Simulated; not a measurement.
The calculation used DFT PBE, scalar-relativistic, plane waves, PAW. All cells share a 420 eV cutoff and Γ-centred k meshes spaced about 0.3 Å⁻¹ or finer (0.25 for metals, 2π included). No spin polarisation.

A search over trial structures of Be2SeO2 gave this relaxed cell.

```yaml
crystal:
  lattice:
    - [2.71926, 0.00000, 0.00000]
    - [0.00091, 4.63955, 0.00000]
    - [0.11535, 0.37756, 12.12334]
  atoms:
    - { symbol: Be, position: [0.00425, 0.65307, 0.62080] }
    - { symbol: Be, position: [0.50414, 0.15313, 0.62006] }
    - { symbol: Be, position: [0.51387, 0.83973, 0.37968] }
    - { symbol: Be, position: [0.01397, 0.33967, 0.38032] }
    - { symbol: Se, position: [0.21200, 0.01066, 0.04089] }
    - { symbol: Se, position: [0.21554, 0.51814, 0.95741] }
    - { symbol: O, position: [0.50417, 0.81800, 0.62187] }
    - { symbol: O, position: [0.00404, 0.31800, 0.62114] }
    - { symbol: O, position: [0.01396, 0.67481, 0.37850] }
    - { symbol: O, position: [0.51406, 0.17479, 0.37933] }
```

**Question.** Is it a true minimum?

**Answer.** As far as tested, yes. The phonons at Γ show no imaginary mode. (Phonon run: 12×8×4 k mesh, Gaussian smearing of 0.10 eV.) After random moves of the atoms it relaxes back. Other q points weren't tested. The optical modes at Γ run from 6 to 1007 cm⁻¹. Be on its first site is surrounded by 3 O at 1.55–1.56 Å; Be on its second site has 3 O at 1.55–1.56 Å; Se on its first site is surrounded by 2 Se at 2.53 Å and 2 Se at 2.72 Å; O on its first site is surrounded by 3 Be at 1.55–1.56 Å; 6 more sites not described.

No dispersion correction is applied, so the spacing and binding between layers, chains or molecules are poorly described. Phonons of metals hang on the k mesh and the smearing.

Wall time of the runs, where recorded: PBE cell relaxation (10 atoms), 8.2 min on one thread; PBE phonon run, 8.5 min on 3 threads. They ran on AMD EPYC 9R45 (Zen 5). Launch command of the longer: `dft run input.yaml --threads 3 --pin off --max-ram 7680MiB --backend cpu --events-out ev --progress --plain --runs-dir out`. This isn't a like-for-like benchmark. The hosts were shared, and the program was a development build.
